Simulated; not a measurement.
# 5 guesses for Ta2Al3 and where they end

All numbers below come from DFT PBE, scalar-relativistic, plane waves, PAW. All cells share a 420 eV cutoff and Γ-centred k meshes spaced at most about 0.3 Å⁻¹ (about 0.25 or finer for metals, 2π included). No spin polarisation in the final relaxations.

Each guess was relaxed in cell and atoms at zero pressure, within the symmetry of its start. All energies are static (0 K, no zero-point motion). Coordination counts all near atoms (those within 1.25 times the shortest distance at each site; a plus sign parts nearer from farther groups; a slash parts the counts of unlike sites).

```
guess    made from  start group  V start (Å³/atom)  end group  V end (Å³/atom)  coordination at the end  gap on mesh (eV)  E over the lowest end (meV/atom)
    1  Ga3Ni2 type        P-3m1               14.4      P-3m1             19.6          Ta 11, Al 6/8+3                 0                                 0
    2  random cell         P6mm               18.1     P6/mmm             24.9             Ta 2/8, Al 6                 0                               740
    3   Pr2O3 type         P321               14.3      P-62m             19.3              Ta 9, Al 10                 0                               202
    4  random cell        Pm-3m               18.7      Pm-3m             22.0          Ta 6/12+8, Al 2                 0                              1285
    5   Ag2O3 type        Pn-3m               13.9          ?                ?                        ?                 ?                                 ?
```

Guess 5 as it starts:

```xyz
10
Lattice="5.1852 0.0000 0.0000 0.0000 5.1852 0.0000 0.0000 0.0000 5.1852" Properties=species:S:1:pos:R:3 pbc="T T T"
Ta    1.2963    1.2963    1.2963
Ta    1.2963    3.8889    3.8889
Ta    3.8889    3.8889    1.2963
Ta    3.8889    1.2963    3.8889
Al    2.5926    0.0000    0.0000
Al    2.5926    0.0000    2.5926
Al    0.0000    2.5926    0.0000
Al    2.5926    2.5926    0.0000
Al    0.0000    2.5926    2.5926
Al    0.0000    0.0000    2.5926
```

Problem. Predict the end of this guess and its energy over the lowest end.

Solution. It ends in space group Pn-3m (No. 224), with a = 6.151 Å, 23.3 Å³/atom and no gap. It lies 1.07 eV/atom over the lowest end, above guess 2 and below guess 4. Counting all near atoms, this end has Ta 6, Al 4+4 and the lowest (guess 1) has Ta 11, Al 6/8+3.

```
Ta Al
1.0
     6.15078    0.00000    0.00000
     0.00000    6.15078    0.00000
     0.00000    0.00000    6.15078
Ta Al
4 6
Direct
  0.25000 0.25000 0.25000
  0.25000 0.75000 0.75000
  0.75000 0.75000 0.25000
  0.75000 0.25000 0.75000
  0.50000 0.00000 0.00000
  0.50000 0.00000 0.50000
  0.00000 0.50000 0.00000
  0.50000 0.50000 0.00000
  0.00000 0.50000 0.50000
  0.00000 0.00000 0.50000
```

Formation energies are uncorrected and refer to the elements' standard structures at the same level.

Problem. Is the lowest end bound against the elements?

Solution. No: its formation energy is +0.11 eV/atom. The separate elements lie lower, so it is unstable against them.

Spin–orbit coupling, which can matter for Ta, is left out. Cells relaxed within their symmetry can be saddle points. A lower structure may well exist outside this small set. Some types were kept out of the candidates beforehand, so the set may lack a known form.

Run times: 5 of the runs behind this (PBE cell relaxation; inputs of 5 to 10 atoms) took 19 to 87 s of wall time each (median 71 s), on one thread of Arm Neoverse V1. Launch command: `dft run input.yaml --threads 1 --pin off --max-ram 2560MiB --backend cpu --events-out ev --progress --plain --runs-dir out`. The hosts were shared, and the program was a development build.
